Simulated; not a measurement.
The calculation used DFT PBE, scalar-relativistic, plane waves, PAW. Several structures of HfBiO6 from a search were relaxed, and the powder pattern of one of them was computed from 10° to 70° in 2θ (λ = 1.5406 Å).

Cu Kα1 powder pattern (kinematic, no thermal factors).
2θ (°) (relative intensity): 10.30 (100), 20.69 (3), 21.12 (2), 22.68 (23), 24.39 (29), 28.33 (21), 28.66 (20), 31.09 (13), 31.26 (10), 33.99 (40), 34.27 (21), 35.29 (13), 36.33 (3), 36.45 (6), 41.41 (3), 41.54 (5), 42.10 (7), 43.00 (8), 43.35 (7), 45.31 (2), 45.64 (12), 48.44 (13), 49.39 (2), 49.99 (1), 50.54 (2), 51.32 (1), 51.54 (2), 51.63 (4), 53.36 (9), 53.68 (9), 54.25 (9), 54.94 (6), 55.98 (4), 56.06 (3), 56.61 (4), 57.01 (5), 57.55 (5), 58.60 (3), 58.96 (3), 60.02 (4), 60.19 (3), 60.63 (5), 60.98 (5), 62.95 (5), 64.48 (4), 64.58 (3), 64.82 (1), 67.17 (2), 67.67 (1), 68.48 (2), 68.81 (2)

Problem. Which structure gives it?
A. Space group Amm2 (No. 38), orthorhombic, a = 7.202 Å, b = 3.578 Å, c = 6.807 Å. Hf is surrounded by 9 O at 2.14–2.40 Å; around Bi lie 3 O at 2.14–2.19 Å and 6 O at 2.56–2.57 Å; around O on a site of symmetry mm2 lie 3 Bi at 2.14–2.19 Å; 3 more sites not described.
B. Space group Pm (No. 6), monoclinic, a = 4.221 Å, b = 3.340 Å, c = 8.613 Å, β = 95.2°. Hf has 8 O at 2.17–2.27 Å; Bi is surrounded by 4 O at 2.31–2.34 Å and 4 O at 2.62 Å; around O on its first site lie 1 O at 1.34 Å and 2 Bi at 2.62 Å; 5 more sites not described.
C. Space group P3m1 (No. 156), trigonal, a = 3.360 Å, c = 15.690 Å. Hf is surrounded by 6 O at 2.15 Å; around Bi lie 6 O at 2.25 Å; O on its first site has 3 Bi at 2.25 Å; 5 more sites not described.

Solution. B. Its strongest line, at 2θ = 10.30°, has d = λ/(2 sin θ) = 8.578 Å and is the (0 0 1) reflection of the conventional Pm cell with a = 4.221 Å, b = 3.340 Å, c = 8.613 Å, β = 95.2°. The others have their strongest lines at 16.9° (P3m1); 30.8° (Amm2). In energy it lies 26 meV/atom above the lowest of those shown.

These are computed cells and needn't be stable.

Run times: 3 of the runs behind this (PBE cell relaxation; inputs of 8 atoms) took 32 s to 7.4 min of wall time each, on one thread of Intel Xeon 6975P-C (Granite Rapids). Launch command: `dft run input.yaml --threads 1 --pin off --max-ram 2560MiB --backend cpu --events-out ev --progress --plain --runs-dir out`. The hosts were shared, and the program was a development build.
